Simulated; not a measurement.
# Calculated quadrupolar parameters for Ti5Si3

The cell is an entry of the Crystallography Open Database (COD) whose atoms were relaxed with PBE, the cell held.

```xyz
16
Lattice="7.4650 0.0000 0.0000 -3.7325 6.4649 0.0000 0.0000 0.0000 5.1620" Properties=species:S:1:pos:R:3 pbc="T T T"
Ti    0.0000    4.3099    0.0000
Ti    3.7325    2.1550    2.5810
Ti    3.7325    2.1550    0.0000
Ti    0.0000    4.3099    2.5810
Ti    1.8715    0.0000    1.2905
Ti    0.9358    1.6208    3.8715
Ti   -0.9358    1.6208    1.2905
Ti    5.5935    0.0000    3.8715
Ti    2.7967    4.8441    1.2905
Ti   -2.7967    4.8441    3.8715
Si    4.5409    0.0000    1.2905
Si    2.2704    3.9325    3.8715
Si   -2.2704    3.9325    1.2905
Si    2.9241    0.0000    3.8715
Si    1.4621    2.5324    1.2905
Si   -1.4621    2.5324    3.8715
```

Atom numbers follow the list; atoms alike are taken as one site, whose name carries the number of the first.

Computed with an electronic-structure code: DFT, PBEsol, plane waves and PAW, scalar-relativistic, 420 eV cutoff, Γ-centred 6×6×7 k-points, Fermi–Dirac smearing 0.05 eV.

V_zz is the principal component of the electric field gradient with the largest magnitude, η = (V_xx − V_yy)/V_zz and C_Q = eQV_zz/h.

47Ti: I = 5/2, Q = 302.0 mb. Nuclear quadrupole moments: year-2017 set (Pyykkö).

```tsv
site	atoms (order as listed)	first shell	V_zz (10²¹ V/m²)	η	C_Q (MHz)
Ti1	1, 2, 3, 4	8 Ti at 2.58–3.13 Å, 6 Si at 2.64 Å	-1.22	0.00	-8.89
Ti5	5, 6, 7, 8, 9, 10	5 Si at 2.57–2.79 Å, 10 Ti at 3.13–3.24 Å	-3.70	0.23	-27.0
Si	11, 12, 13, 14, 15, 16	9 Ti at 2.57–2.79 Å, 2 Si at 3.05 Å	3.26	0.62	–
```

An axis of threefold or higher order runs through Ti1, so V_zz lies along it and η is zero.

Si has no stable isotope with a ground-state quadrupole moment in the table, so no C_Q is given.

At this cell the principal stresses reach 6 GPa in size with PBEsol, which can matter for small gradients. With no gap above 0.1 eV, as in a metal, the gradients converge slowly in k; expect changes of a tenth or more on a denser mesh.

The run took 5.7 s of wall time (20 s of CPU time) and 1.2 GiB at its peak, on 4 threads of AMD EPYC 9R45 (Zen 5) (x86_64; 16 cores open to the job, memory cap 8.0 GiB, no GPU), a shared host with a load of 0.2 a core.
